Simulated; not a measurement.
# LaP (rocksalt): how the settings move a single-point run

Aim: see which settings change the result for LaP (rocksalt), by how much, and at what cost.

Method: reference: DFT PBE, scalar-relativistic, plane waves, PAW.

2 further runs of the same task are left out: 2 that didn't finish.

## Step 1: The system as given

The structure is cubic, space group Fm-3m (No. 225). The conventional cell has a = 6.053 Å, b = 6.053 Å, c = 6.053 Å, α = 90.00°, β = 90.00°, γ = 90.00°. Around La (site symmetry m-3m) lie 6 P at 3.03 Å. Around P (site symmetry m-3m) lie 6 La at 3.03 Å.

Structure file:

```xyz
2
Lattice="0.0000 3.0265 3.0265 3.0265 0.0000 3.0265 3.0265 3.0265 0.0000" Properties=species:S:1:pos:R:3 pbc="T T T"
La    3.0265    3.0265    3.0265
P     0.0000    0.0000    0.0000
```

## Step 2: Baseline

File input.yaml:

```yaml
crystal:
  lattice:
    - [0.0, 3.0265318029, 3.0265318029]
    - [3.0265318029, 0.0, 3.0265318029]
    - [3.0265318029, 3.0265318029, 0.0]
  atoms:
    - { symbol: La, position: [0.5, 0.5, 0.5] }
    - { symbol: P, position: [0.0, 0.0, 0.0] }
basis:
  ecutwfc: 420
  ecutrho_ratio: 4
kpoints:
  mp_grid: { grid: [10, 10, 10] }
hamiltonian:
  xc: pbe
scf:
  occupations: { method: gaussian, width: 0.05 }
output:
  forces: true
  stress: true
  eigenvalues: true
```

The run is started by

```
> dft run input.yaml --threads 2 --pin off --max-ram 3072MiB --backend cpu --events-out ev --progress --plain --runs-dir out
```

## Step 3: Changing settings: mp_grid.grid [15, 15, 15]

Edit input.yaml of step 2 so:

```diff
@@ -12,3 +12,3 @@
 kpoints:
-  mp_grid: { grid: [10, 10, 10] }
+  mp_grid: { grid: [15, 15, 15] }
 hamiltonian:
@@ -20,2 +20 @@
   stress: true
-  eigenvalues: true
```

## Step 4: Changed: lower_state_search off

Edit input.yaml of step 2 so:

```diff
@@ -17,2 +17,3 @@
   occupations: { method: gaussian, width: 0.05 }
+  lower_state_search: "off"
 output:
@@ -20,2 +21 @@
   stress: true
-  eigenvalues: true
```

## Step 5: Changing settings: occupations.method cold, occupations.width 0.005, chi_scale 0.0

Edit input.yaml of step 2 so:

```diff
@@ -16,3 +16,4 @@
 scf:
-  occupations: { method: gaussian, width: 0.05 }
+  occupations: { method: cold, width: 0.005 }
+  initial_density: { chi_scale: 0.0 }
 output:
@@ -20,2 +21 @@
   stress: true
-  eigenvalues: true
```

## Step 6: Changed: xc_grid 4

Edit input.yaml of step 2 so:

```diff
@@ -11,2 +11,3 @@
   ecutrho_ratio: 4
+  xc_grid: 4
 kpoints:
@@ -20,2 +21 @@
   stress: true
-  eigenvalues: true
```

Q: Predict the outcome of this session. Wanted: for each run, ending; energy change; pressure; gap; force.

The runs gave:

| run | ending | energy change | pressure (GPa) | gap (eV) | force (eV/Å) | cycles | time |
| --- | --- | --- | --- | --- | --- | --- | --- |
| reference | converged | 0 | 0.0 | 0.00 | 0.00 | 6 | 1.9 s |
| 1: mp_grid.grid [15, 15, 15] | converged | -0.4 meV/atom | 0.0 | 0.00 | 0.00 | 6 | 4 s |
| 2: lower_state_search off | converged | 0.0 meV/atom | 0.0 | 0.00 | 0.00 | 6 | 1.9 s |
| 3: occupations.method cold, occupations.width 0.005, chi_scale 0.0 | converged | 0.0 meV/atom (σ→0) | 0.0 | 0.00 | 0.00 | 8 | 2.3 s |
| 4: xc_grid 4 | converged | 0.0 meV/atom | 0.0 | 0.00 | 0.00 | 6 | 2 s |

Residual by cycle in the longest SCF loop of each run; runs are numbered as in the table. The quantity is the density residual dr2, in eV.

| cycle | reference | run 1 | run 2 | run 3 | run 4 |
| --- | --- | --- | --- | --- | --- |
| 1 | 0.00116 | 0.00111 | 0.00116 | 1.8 | 0.00116 |
| 2 | 3.8e-4 | 3.7e-4 | 3.8e-4 | 0.438 | 3.8e-4 |
| 3 | 6.6e-6 | 6.5e-6 | 6.6e-6 | 0.0305 | 6.6e-6 |
| 4 | 8.9e-7 | 8.8e-7 | 8.9e-7 | 0.00136 | 9.0e-7 |
| 5 | 1.1e-7 | 8.4e-8 | 1.1e-7 | 1.5e-4 | 1.1e-7 |
| 6 | 2.2e-8 | 1.5e-8 | 2.2e-8 | 7.3e-7 | 2.2e-8 |
| 7 | - | - | - | 3.0e-8 | - |
| 8 | - | - | - | 1.0e-10 | - |

Of the variants the dearest is «mp_grid.grid [15, 15, 15]» (4 s), the cheapest «lower_state_search off» (1.9 s), on a shared host.

Timing: 6 timed runs behind this (inputs of 2 atoms; 1 unconverged or failed) lasted 1.9 to 70 s of wall time each (median 2.2 s), on 2 threads of Arm Neoverse N1. For example: PBE single point, 1.9 s. The machines were shared with other jobs. The program was a development build.
